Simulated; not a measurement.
Input

```yaml
crystal:
  lattice:
    - [2.863481482, 0.0, 0.0]
    - [-1.431740741, 2.4798477067, 0.0]
    - [0.0, 0.0, 9.3521305203]
  atoms:
    - { symbol: Al, position: [0.0, 0.0, 0.0] }
    - { symbol: Al, position: [0.0, 0.0, 0.5] }
    - { symbol: Al, position: [0.3333333333, 0.6666666667, 0.25] }
    - { symbol: Al, position: [0.6666666667, 0.3333333333, 0.75] }
hamiltonian:
  xc: r2scan
  pseudopotentials:
    kind: paw
    paw:
      Al: "pseudopotentials/Al.paw"
basis:
  ecutwfc: 500
  fft_grid_basis: typed
kpoints:
  mp_grid: { grid: [13, 13, 4], shift: [0, 0, 0] }
magnetization:
  spin_polarized: false
scf:
  occupations: { method: fermi_dirac, width: 0.1 }
relax:
  max_steps: 60
  f_tol: 0.01
  cell: {}
```

Output

```
Engine: dft, x86_64-unknown-linux-gnu
Pseudopotentials: kind: paw
Pseudopotential: Al, paw, valence charge 3, recommended cutoff 500 eV (meta_gga) 
Functional definition: r2SCAN
  parameter k0 = 0.174
  parameter k1 = 0.065
  parameter a1 = 4.9479
  exchange = r2scan_x(k0 = k0, k1 = k1, a1 = a1)
  correlation = r2scan_c
Crystal: 4 atoms, lattice volume = 66.409 Å³
Basis set: ecut = 500 eV, 1655 PW (Γ), exchange–correlation on 96×96×288 points (64 copies of the dense FFT grid, shifted against one another)
Bands: 10, of which v1, the nominal top of the filled ones, is band 6 counted from 1 (5 counted from 0)
Symmetry: 24 space group operations
Space group: P63/mmc (ITA 194), of the structure as read, at distance tolerance 4.0e-5 Å
k-points: 63 of 676
Non-local potential: Al, projectors of the file, l = 0: 2, l = 1: 2, l = 2: 1
PAW form: soft (Blöchl's): semilocal exchange-correlation on the pseudo side does not see the compensation charge
PAW frozen core: Al, regenerated for the run's functional (the file was generated under x = pbe(κ = 0.804, μ = 0.2195149727645171), c = pbe(β = 0.06672455060314922))
PAW one-centre angular grid: Al, 302 points (default); XC on 160 Gauss nodes
Initial density: superposition of atomic densities (neutral atoms: chi_scale 0, normalization atom), corrected by the library's trained network
Initial wavefunctions: pseudopotential atomic-orbital guess
Functional: x = r2scan, c = r2scan; τ floored in thin density (d = 2e-4 eV/Å³)
SCF iter   1: F=—  HF=-2161.551440 eV  |F-HF|=—  |Δ(HF+E_count)|=         —  Δρ=3.62e-3  dr2=9.76e-3  dr2_τ=1.64e-2  ethr=1.77e-3  ⟨swp⟩=7.0  Hψ=12129  notcnv=0  defer=10
automatic band count: the SCF goes on with 14 bands, as 10 were too few: the levels above may hold too much charge
SCF iter   2: F=—  HF=-2161.580939 eV  |F-HF|=—  |Δ(HF+E_count)|=   2.95e-2  Δρ=3.02e-3  dr2=6.83e-3  dr2_τ=1.78e-5  ethr=8.13e-5  ⟨swp⟩=2.1  Hψ=2192  notcnv=0  defer=80
SCF iter   3: F=—  HF=-2161.579640 eV  |F-HF|=—  |Δ(HF+E_count)|=   1.30e-3  Δρ=3.23e-4  dr2=5.39e-5  dr2_τ=4.13e-6  ethr=5.69e-5  ⟨swp⟩=1.0  Hψ=801  notcnv=0  defer=80
SCF iter   4: F=—  HF=-2161.579707 eV  |F-HF|=—  |Δ(HF+E_count)|=   6.70e-5  Δρ=1.25e-4  dr2=1.36e-5  dr2_τ=3.30e-7  ethr=4.50e-7  ⟨swp⟩=2.4  Hψ=1129  notcnv=0  defer=80
SCF iter   5: F=—  HF=-2161.579711 eV  |F-HF|=—  |Δ(HF+E_count)|=   4.50e-6  Δρ=6.06e-5  dr2=7.36e-6  dr2_τ=5.15e-8  ethr=1.14e-7  ⟨swp⟩=2.1  Hψ=1063  notcnv=0  defer=80
SCF iter   6: F=—  HF=-2161.579709 eV  |F-HF|=—  |Δ(HF+E_count)|=   1.53e-6  Δρ=2.60e-5  dr2=1.35e-6  dr2_τ=5.90e-9  ethr=6.13e-8  ⟨swp⟩=1.2  Hψ=868  notcnv=0  defer=80
...
Initial wavefunctions: pseudopotential atomic-orbital guess (no wavefunctions were taken with the density)
iter 1 solved again at ethr=5.86e-9 eV; its pass at ethr=3.10e-3 eV (dr2=7.03e-7 eV) is discarded
SCF iter   1: F=—  HF=-2161.606857 eV  |F-HF|=—  |Δ(HF+E_count)|=         —  Δρ=7.44e-6  dr2=1.39e-8  dr2_τ=6.85e-9  ethr=5.86e-9  ⟨swp⟩=3.0  Hψ=8967  notcnv=0
SCF iter   2: F=—  HF=-2161.606857 eV  |F-HF|=—  |Δ(HF+E_count)|=   3.28e-8  Δρ=3.75e-6  dr2=2.53e-9  dr2_τ=1.57e-10  ethr=1.16e-10  ⟨swp⟩=2.4  Hψ=1217  notcnv=0
SCF iter   3: F=—  HF=-2161.606857 eV  |F-HF|=—  |Δ(HF+E_count)|=   7.09e-9  Δρ=2.07e-6  dr2=3.97e-10  dr2_τ=4.68e-11  ethr=2.11e-11  ⟨swp⟩=2.1  Hψ=1164  notcnv=0
SCF iter   4: F=—  HF=-2161.606857 eV  |F-HF|=—  |Δ(HF+E_count)|=   2.99e-9  Δρ=8.80e-7  dr2=7.24e-11  dr2_τ=8.22e-12  ethr=3.31e-12  ⟨swp⟩=2.0  Hψ=1263  notcnv=0
SCF iter   5: F=-2161.606857 eV  HF=-2161.606857 eV  |F-HF|=3.05e-11  |Δ(HF+E_count)|=  6.39e-10  Δρ=1.90e-7  dr2=3.21e-12  dr2_τ=3.83e-13  ethr=1.00e-12  ⟨swp⟩=4.0  Hψ=2279  notcnv=0
SCF 5 converged in 5 iterations: F = -2161.606857 eV  dr2 = 3.21e-12
relax step   5: F+E_penalty+E_count = -2161.60685702 eV  Δ(F+E_penalty+E_count) = +6.173e-5 eV  max|allowed force component| = 8.095e-18 eV/Å  Δτ_max = 0.0000 Å  P = -0.001 GPa  Ω = 63.874 Å³  stress off target by 3.86e-2 GPa  SCF on the basis re-selected at this cell (its energy is not comparable with the rows above)  (5 SCF iters)
basis re-selected at this cell: Δ(F+E_penalty+E_count) = +6.173e-5 eV, ΔP = +0.001 GPa vs the last step (what re-selecting the basis moved, of the pressure what is left beyond the Pulay correction that the steps carried, after the strain that the cell walked since its last selection, with what the two solves' SCF thresholds leave and, on support functions, any second-order correction that the steps lacked; it is no measure of the basis error at this ecutwfc). This SCF's stress stands 3.86e-2 GPa from its target on what of the cell is left free (relax.cell.stress_tol is 5.00e-2 GPa) and its largest allowed force component is 8.10e-18 eV/Å (relax.f_tol is 1.00e-2 eV/Å): within both
SCF converged after 5 iterations
Free energy (F): -2161.606857 eV
Harris-Foulkes:  -2161.606857 eV  (|F-HF|=3.05e-11)
Internal energy: -2161.564412 eV  (E = F + TS)
E sigma→0 (E₀):  -2161.585635 eV
Entropy (-TS):   -0.042445 eV (-10.611 meV/atom)
Fermi energy:    8.300414 eV
--- Per-component energies (eV) ---
  E_band       = 42.158780
  E_kinetic    = 93.876184
  E_local      = 43.078734  (includes V_loc(G=0)·N_el)
  E_nonlocal   = 38.529105
  E_hartree    = 0.483798
  E_xc         = -147.572350
  E_vxc        = -125.583889  (∫ρ·V_xc dr)
  E_paw        = -1892.439344  (= ΣΔE_a)
  E_vpaw       = -13.633551  (= ΣTr[D̂ρ^β])
  E_aug_tail   = -0.000003  (compensation charges beyond the density's cutoff)
  E_vtau       = 4.924603  (kinetic-family band-sum trace: ∫τ·v_τ [+ j·A + Jᵃ·Aᵃ] dr)
  E_ewald      = -297.280104
  E_core_change = -0.240432  (= ΣΔE_core)
  E_smearing   = -0.042445  (= −TS)
  E_closure    = -0.000000  (closes the sum)
  Σ components = -2161.606857   (vs F -2161.606857, Δ=0.00e0)
--- Forces (eV/Å), atoms counted from 1 ---
  atom   1  Al    -0.00000000    -0.00000000    -0.00000000
  atom   2  Al    -0.00000000     0.00000000     0.00000000
  atom   3  Al     0.00000000     0.00000000     0.00000000
  atom   4  Al     0.00000000    -0.00000000    -0.00000000
  max |Σ_I F_I| component: 9.25e-18 eV/Å
--- Stress (GPa, compression-positive) ---
       -0.020640      -0.000000       0.000000
       -0.000000      -0.020640       0.000000
        0.000000       0.000000       0.038605
  P = ⅓ Tr σ = -0.0009 GPa (-0.009 kbar)
--- Relaxed structure (4 steps of the walk, 4 accepted, 1 SCFs on fresh bases) ---
  F+E_penalty+E_count = -2161.60685702 eV   max|allowed force component| = 8.095e-18 eV/Å   (the final SCF, on the basis selected at the relaxed cell)
  cell:  # Å, volume = 63.8744 Å³
    - [2.8230581638219263, 0.0, 0.0]
    - [-1.4115290819109632, 2.4448400862308395, 0.0]
    - [0.0, 0.0, 9.25458070089212]
  atoms:
    - { symbol: Al, position: [-2.443380619343361e-34, 1.6078716556802636e-34, 1.2763672700289848e-35] }
    - { symbol: Al, position: [-4.149943865171773e-34, 3.033720105057084e-36, 0.5000000000000001] }
    - { symbol: Al, position: [0.33333333333333337, 0.6666666666666669, 0.25000000000000006] }
    - { symbol: Al, position: [0.6666666666666667, 0.33333333333333337, 0.75] }
```

Launched by

```sh
dft run input.yaml --threads 1 --pin off --max-ram 3584MiB --backend cpu --events-out ev --progress --plain --runs-dir out
```

On 1 thread of Intel(R) Xeon(R) Platinum 8259CL CPU @ 2.50GHz (Skylake/Cascade Lake) (shared host) this took about 39 s of wall time and 39 s of CPU time.
